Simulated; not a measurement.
All numbers below come from DFT PBE, scalar-relativistic, plane waves, PAW. All cells share a 420 eV cutoff and Γ-centred k meshes spaced about 0.3 Å⁻¹ or finer (0.25 for metals, 2π included). No spin polarisation.

All energies are static (0 K, no zero-point motion).

Two forms of MgCd3Se3 were relaxed alike.

A.

```cif
data_structure
_symmetry_space_group_name_H-M 'Pmm2'
_symmetry_Int_Tables_number 25
_cell_length_a 4.1511
_cell_length_b 4.1577
_cell_length_c 11.3829
_cell_angle_alpha 90.000
_cell_angle_beta 90.000
_cell_angle_gamma 90.000
_cell_volume 196.46
loop_
_atom_site_label
_atom_site_type_symbol
_atom_site_symmetry_multiplicity
_atom_site_Wyckoff_symbol
_atom_site_fract_x
_atom_site_fract_y
_atom_site_fract_z
_atom_site_occupancy
Mg1 Mg 1 d 0.50000 0.50000 0.28628 1
Cd1 Cd 1 a 0.00000 0.00000 0.56644 1
Cd2 Cd 1 a 0.00000 0.00000 0.99695 1
Cd3 Cd 1 d 0.50000 0.50000 0.86568 1
Se1 Se 1 b 0.00000 0.50000 0.42039 1
Se2 Se 1 c 0.50000 0.00000 0.15158 1
Se3 Se 1 c 0.50000 0.00000 0.71266 1
```

B.

```cif
data_structure
_symmetry_space_group_name_H-M 'P3m1'
_symmetry_Int_Tables_number 156
_cell_length_a 4.1255
_cell_length_b 4.1255
_cell_length_c 12.8710
_cell_angle_alpha 90.000
_cell_angle_beta 90.000
_cell_angle_gamma 120.000
_cell_volume 189.71
loop_
_atom_site_label
_atom_site_type_symbol
_atom_site_symmetry_multiplicity
_atom_site_Wyckoff_symbol
_atom_site_fract_x
_atom_site_fract_y
_atom_site_fract_z
_atom_site_occupancy
Mg1 Mg 1 a 0.00000 0.00000 0.02717 1
Cd1 Cd 1 a 0.00000 0.00000 0.77258 1
Cd2 Cd 1 b 0.33333 0.66667 0.31265 1
Cd3 Cd 1 a 0.00000 0.00000 0.56117 1
Se1 Se 1 c 0.66667 0.33333 0.88225 1
Se2 Se 1 c 0.66667 0.33333 0.41912 1
Se3 Se 1 b 0.33333 0.66667 0.11306 1
```

Question: Which form is favoured at zero pressure, and by what margin per atom?

Answer: B is lower, by 49 meV/atom. A has space group Pmm2 (No. 25), 28.1 Å³/atom and no gap on its mesh; B has space group P3m1 (No. 156), 27.1 Å³/atom and a gap of 0.40 eV. Counting Se atoms around Cd and Mg (those within 1.25 times the shortest such distance or 1.15 times the sum of covalent radii, 1.27 where that leaves under three; a plus sign parts nearer from farther groups; a slash parts the counts of unlike sites), A has Mg 4, Cd 2/4 and B has Mg 3+3, Cd 3/4. The denser one is the lower, and pressure would at first widen the difference. Both come from trial cells of a structure search.

Kohn–Sham gaps at this level usually fall short of measured ones. The zero gap of Pmm2 may come from the functional, which often closes small gaps, or the cell may be a true semimetal. With atoms moved at random, B came back. A had no clear such test and can be a saddle point.

Of two of the runs behind this (PBE cell relaxation; inputs of 7 atoms), the shorter needed 5.9 min of wall time and the longer 6.7 min, on one thread of Intel Xeon Platinum 8259CL (Skylake/Cascade Lake). Launch command: `dft run input.yaml --threads 1 --pin off --max-ram 2560MiB --backend cpu --events-out ev --progress --plain --runs-dir out`. The hosts were shared with other jobs. The program was a development build.
